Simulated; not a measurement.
# What DFT gives for HfHg2

```
Hf Hg
1.0
     0.03716    4.07443    4.10018
     4.19825   -0.03391    4.17125
     4.21063    4.15788   -0.04629
Hf Hg
2 4
Cartesian
  4.1770 8.1063 4.0375
  2.0182 2.0258 2.0001
  5.3483 5.2944 5.1038
  4.9987 2.8455 3.2673
  3.4168 3.0108 5.1810
  3.2271 4.9507 3.0485
```

Single point with PBE, no spin polarisation. Cutoff 420 eV, PAW datasets, 4×4×4 (shifted by 0.5, 0, 0 steps) k mesh, fermi-dirac filling (width 0.1085 eV).

Which atom feels the largest force, and which way?

The largest is on Hg5: 3.87 eV/Å, components (-2.16, 0.11, 3.21). It makes 174° with the line to a nearest neighbour, Hg4 at 2.49 Å, pointing away from it.

What do density and ELF say about some of the short contacts?

Hg–Hg at 2.49 Å: least valence density 0.58 e/Å³ and ELF 0.23 there. Hf–Hg at 3.14 Å: least valence density 0.18 e/Å³ and ELF 0.23 there. Hf–Hf at 3.50 Å: least valence density 0.15 e/Å³ and ELF 0.53 there. These are pseudo-fields; inside the PAW spheres they differ from the all-electron ones.

Metal or insulator?

It is a metal, with about 7.3 states/eV a cell as the mean within 0.25 eV of the Fermi level, mostly Hf d (81 %).

Is it stable against the elements?

0.44 eV an atom against the elements' usual phases (free molecules for gases, crystals otherwise, with no correction for O₂ or N₂), so at this geometry it isn't bound against them. Relaxing would lower it.

What does the stress say?

The pressure is -3.3 GPa (compression positive), so with the atoms held at these fractions the cell would first shrink; the forces are large, so a full relaxation may end otherwise. The principal stresses -6.3, -4.7, 1.0 GPa differ, so its shape would change too.

Origin: a known structure type with other elements, at an estimated volume, so it need not be a known compound. Caveats: many states at the Fermi level without spin polarisation, so a magnetic state may lie lower; the k mesh is coarse if the cell is a metal; atoms or cell far from equilibrium.

Time and hardware: the run behind this (6 atoms in its input) took 42 s of wall time on one thread (processor not recorded). The program was a development build.
